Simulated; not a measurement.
An input:

```yaml
crystal:
  lattice:
    - [0.0, 3.2380799624, 3.2380799624]
    - [3.2380799624, 0.0, 3.2380799624]
    - [3.2380799624, 3.2380799624, 0.0]
  atoms:
    - { symbol: Sn, position: [0.5, 0.5, 0.5] }
    - { symbol: Sn, position: [0.75, 0.75, 0.75] }
hamiltonian:
  xc: lda
  pseudopotentials:
    kind: paw
    paw:
      Sn: "pseudopotentials/Sn.paw"
basis:
  ecutwfc: 420
  fft_grid_basis: typed
kpoints:
  mp_grid: { grid: [14, 14, 14], shift: [0, 0, 0] }
magnetization:
  spin_polarized: false
scf:
  occupations: { method: fermi_dirac, width: 0.1 }
```

Output

```
Warning: the record states the generating functional pbe (its physics header spells it `PBE`), which answers neither for hamiltonian.xc's functional nor for the lda family's — results may be inconsistent (PPs are generated against a specific XC)
Engine: dft, x86_64-unknown-linux-gnu
Pseudopotentials: kind: paw
Pseudopotential: Sn, paw, valence charge 14, recommended cutoff 420 eV (normal) 
Functional definition: SPW92
  exchange = slater_x
  correlation = pw_c
Crystal: 2 atoms, lattice volume = 67.904 Å³
Basis set: ecut = 420 eV, 1363 PW (Γ)
Bands: 18, of which v1, the nominal top of the filled ones, is band 14 counted from 1 (13 counted from 0)
Symmetry: 48 space group operations
Space group: Fd-3m (ITA 227), of the structure as read, at distance tolerance 4.1e-5 Å
k-points: 104 of 2744
Non-local potential: Sn, projectors of the file, l = 0: 2, l = 1: 2, l = 2: 2, l = 3: 2
PAW form: soft (Blöchl's): semilocal exchange-correlation on the pseudo side does not see the compensation charge
PAW frozen core: Sn, regenerated for the run's functional, and the local potential with it (the file was generated under x = pbe(κ = 0.804, μ = 0.2195149727645171), c = pbe(β = 0.06672455060314922))
PAW one-centre angular grid: Sn, 590 points (default); XC on 64 Gauss nodes
Initial density: superposition of atomic densities (neutral atoms: chi_scale 0, normalization atom), corrected by the library's trained network
Initial wavefunctions: pseudopotential atomic-orbital guess
Functional: x = slater, c = lda
SCF iter   1: F=—  HF=-11759.036760 eV  |F-HF|=—  |Δ(HF+E_count)|=         —  Δρ=6.20e-3  dr2=1.14e-2  ethr=1.77e-3  ⟨swp⟩=5.9  Hψ=9991  notcnv=0
SCF iter   2: F=—  HF=-11759.032746 eV  |F-HF|=—  |Δ(HF+E_count)|=   4.01e-3  Δρ=2.80e-3  dr2=2.32e-3  ethr=4.08e-5  ⟨swp⟩=2.7  Hψ=4175  notcnv=0
SCF iter   3: F=—  HF=-11759.032321 eV  |F-HF|=—  |Δ(HF+E_count)|=   4.25e-4  Δρ=5.57e-4  dr2=1.66e-4  ethr=8.30e-6  ⟨swp⟩=3.0  Hψ=3327  notcnv=0
SCF iter   4: F=—  HF=-11759.032363 eV  |F-HF|=—  |Δ(HF+E_count)|=   4.19e-5  Δρ=1.25e-4  dr2=2.52e-5  ethr=5.93e-7  ⟨swp⟩=1.1  Hψ=1882  notcnv=0
SCF iter   5: F=—  HF=-11759.032370 eV  |F-HF|=—  |Δ(HF+E_count)|=   6.84e-6  Δρ=3.60e-5  dr2=1.86e-6  ethr=9.00e-8  ⟨swp⟩=2.0  Hψ=2259  notcnv=0
SCF iter   6: F=-11759.032370 eV  HF=-11759.032370 eV  |F-HF|=6.34e-8  |Δ(HF+E_count)|=   1.66e-9  Δρ=9.58e-6  dr2=8.52e-8  ethr=3.57e-10  ⟨swp⟩=1.4  Hψ=4646  notcnv=0
SCF 1 converged in 6 iterations: F = -11759.032370 eV  dr2 = 8.52e-8
SCF converged after 6 iterations
Free energy (F): -11759.032370 eV
Harris-Foulkes:  -11759.032370 eV  (|F-HF|=6.34e-8)
Internal energy: -11759.027420 eV  (E = F + TS)
E sigma→0 (E₀):  -11759.029895 eV
Entropy (-TS):   -0.004950 eV (-2.475 meV/atom)
Fermi energy:    7.600161 eV
--- Per-component energies (eV) ---
  E_band       = -254.048759
  E_kinetic    = 377.328324
  E_local      = -2304.322842  (includes V_loc(G=0)·N_el)
  E_nonlocal   = -55.324444
  E_hartree    = 1319.822476
  E_xc         = -757.272731
  E_vxc        = -196.460764  (∫ρ·V_xc dr)
  E_paw        = -7992.524760  (= ΣΔE_a)
  E_vpaw       = -714.933887  (= ΣTr[D̂ρ^β])
  E_aug_tail   = -0.000001  (compensation charges beyond the density's cutoff)
  E_ewald      = -2347.583239
  E_core_change = 0.849796  (= ΣΔE_core)
  E_smearing   = -0.004950  (= −TS)
  E_closure    = -0.000000  (closes the sum)
  Σ components = -11759.032370   (vs F -11759.032370, Δ=0.00e0)
```

The run behind this (2 atoms in its input) took 6.3 s of wall time on one thread (processor not recorded). The program was a development build.
